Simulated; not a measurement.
Structures of Y2S3: which is lowest?

Plane-wave DFT with scalar-relativistic PAW potentials, cutoff 420 eV, Γ-centred meshes chosen by cell and gap, Gaussian smearing with energies taken to zero width. Every cell was relaxed (cell and atoms) in a run of its own, within the symmetry of its start. Functional: PBE.

Relaxed structures (starts from databases or built by putting these elements on another compound's sites):
A. Pn-3m, 10 atoms in the computed cell, a = 6.428 Å; sites (symmetry × multiplicity) Y .-3m × 4, S -42.m × 6; start: built
B. R-3m, 5 atoms in the computed cell, a = 4.022 Å, c = 30.329 Å; sites (symmetry × multiplicity) Y 3m × 6, S -3m × 3 + 3m × 6; start: built
C. P-3m1, 5 atoms in the computed cell, a = 4.347 Å, c = 7.196 Å; sites (symmetry × multiplicity) Y 3m. × 2, S -3m. × 1 + 3m. × 2; start: built

Problem. Rank them by energy. Could pressure change the order?

Solution.
```csv
structure,group,E − E(lowest) (meV/atom),V (Å³/atom),gap on mesh (eV)
B,R-3m,0.0,28.33,2.47
C,P-3m1,35,23.55,1.78
A,Pn-3m,371,26.56,0.00
```

B is lowest, 35 meV/atom under C. C is denser by 4.78 Å³/atom, so pressure favours it: ΔE/ΔV, with ΔE in eV and 1 eV/Å³ = 160.2 GPa, gives about 1.2 GPa for equal enthalpy if both cells were rigid, a rough figure since the two compress differently. Without a dispersion term the weakly bound lowest cell is too large, so ΔV and this pressure are artefacts in part: a slight pressure closes the gap between layers first. Other structures may lie lower than all of these, and vibrations aren't counted.

Timing: 3 timed runs behind this (PBE cell relaxation; inputs of 5 to 10 atoms) took 10 s to 4.2 min of wall time each, on one thread of Arm Neoverse V1 or Arm Neoverse V2. Launch command: `dft run input.yaml --threads 1 --pin off --max-ram 2560MiB --backend cpu --events-out ev --progress --plain --runs-dir out`. The hosts were shared with other jobs. The program was a development build.
